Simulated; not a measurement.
The calculation used DFT PBE, scalar-relativistic, plane waves, PAW. Settings: cutoff 420 eV, Γ-centred meshes spaced at most about 0.3 Å⁻¹, and about 0.25 Å⁻¹ or finer for metals (2π included), Gaussian smearing. No spin polarisation in the final relaxations.

Each of these unrelaxed guesses is relaxed in cell and atoms within its symmetry. A guess keeps its type if space group and coordination stay and the shape of the cell changes little (axis ratios within about 15 %, angles within 6°); the volume may change.

1. Ca2Ta3O

```
Ca Ta O
1.0
     5.50610    0.00000    0.00000
    -2.75305    4.76842    0.00000
     0.00000    0.00000    4.90981
Ca Ta O
2 3 1
Cartesian
  0.0000 3.1789 2.4880
  2.7531 1.5895 2.4880
  2.7531 0.0000 0.7613
  -1.3765 2.3842 0.7613
  1.3765 2.3842 0.7613
  0.0000 0.0000 3.4708
```

2. TaAl2N3

```
Ta Al N
1.0
     3.33735    0.00000    0.00000
    -1.66868    2.89023    0.00000
     0.00000    0.00000    8.17481
Ta Al N
1 2 3
Direct
  0.00000 0.00000 0.50000
  0.66667 0.33333 0.16667
  0.33333 0.66667 0.83333
  0.66667 0.33333 0.66667
  0.00000 0.00000 0.00000
  0.33333 0.66667 0.33333
```

Problem. Which guesses survive the relaxation?

Solution. Guess 2 keeps its type.

| guess | kept | start group | end group | V start (Å³/atom) | V end | b/a and c/a, end over start | nearest neighbours start | nearest neighbours end |
| --- | --- | --- | --- | --- | --- | --- | --- | --- |
| 1 | no | P6mm | P6/mmm | 21.5 | 24.4 | - | Ca 3, O 12, Ta 2 | Ca 9, O 6, Ta 6 |
| 2 | yes | P-3m1 | P-3m1 | 13.1 | 9.2 | 1.00, 1.07 | Al 6, N 6, Ta 6 | Al 6, N 6, Ta 6 |

Neighbours count within 15 % of an atom's shortest distance; end groups are read at 0.02 Å (0.05 Å in metals).

Spin–orbit coupling, which can matter for Ta, is left out. A magnetic state wasn't ruled out in cells without spin, among them Ca2Ta3O P6/mmm. Cells relaxed within their symmetry can be saddle points.

Cost: of two of the runs behind this (PBE cell relaxation; inputs of 6 atoms), the shorter took 46 s of wall time and the longer 60 s, on one thread of Arm Neoverse V1 or Intel Xeon 6975P-C (Granite Rapids). Launch command: `dft run input.yaml --threads 1 --pin off --max-ram 2560MiB --backend cpu --events-out ev --progress --plain --runs-dir out`. The hosts were shared, so the times are rough. The program was a development build.
